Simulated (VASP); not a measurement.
A run of VASP 6.6.1:

INCAR

```
SYSTEM = TiBr3
  PREC = Accurate
  ENCUT = 520
  EDIFF = 1E-7
  ISMEAR = 0
  SIGMA = 0.1
  LREAL = .FALSE.
  LASPH = .TRUE.
  NELM = 120
  ALGO = Normal
  ISIF = 3
  LWAVE = .FALSE.
  LCHARG = .FALSE.
  GGA = PE
  IBRION = 2
  NSW = 60
  EDIFFG = -0.005
  POTIM = 0.3
  KPAR = 4
```

File KPOINTS:

```
regular mesh
0
G
  4 4 10
  0 0 0
```

Contents of POSCAR:

```
TiBr3                                   
1.0
   10.6570343207     -0.0000000003      0.0000000000
   -5.3285171659      9.2292624561     -0.0000000000
   -0.0000000000      0.0000000000      3.3107332483
  Ti              Br            
     2     6
Direct
     0.3333333300000021    0.6666666699999979    0.7500000000000000
     0.6666666699999979    0.3333333300000021    0.2500000000000000
     0.2259197337935120    0.4518394575868168    0.2500000000000000
     0.2259197337935682    0.7740802662067017    0.2500000000000000
     0.5481605424129136    0.7740802662064881    0.2500000000000000
     0.7740802662064881    0.5481605424131831    0.7500000000000000
     0.7740802662064318    0.2259197337932985    0.7500000000000000
     0.4518394575870865    0.2259197337935120    0.7500000000000000
```

Potentials or basis: VASP PAW PBE potentials, release 64 (Ti_sv, Br).

The run is started by

```bash
$ cat potpaw_PBE.64/Ti_sv/POTCAR potpaw_PBE.64/Br/POTCAR > POTCAR
$ mpirun -np 4 vasp_std > vasp.out
```

Hardware: 4 MPI ranks on Intel(R) Xeon(R) Platinum 8488C (Sapphire Rapids), with other jobs on the host.

Task: Estimate the wall time of this run.

Result: It took 22 min on 4 MPI ranks on Intel(R) Xeon(R) Platinum 8488C (Sapphire Rapids), on a shared host, peak memory 0.63 GiB a rank. Counts: scf iterations 155, k points 24, ion steps 16.
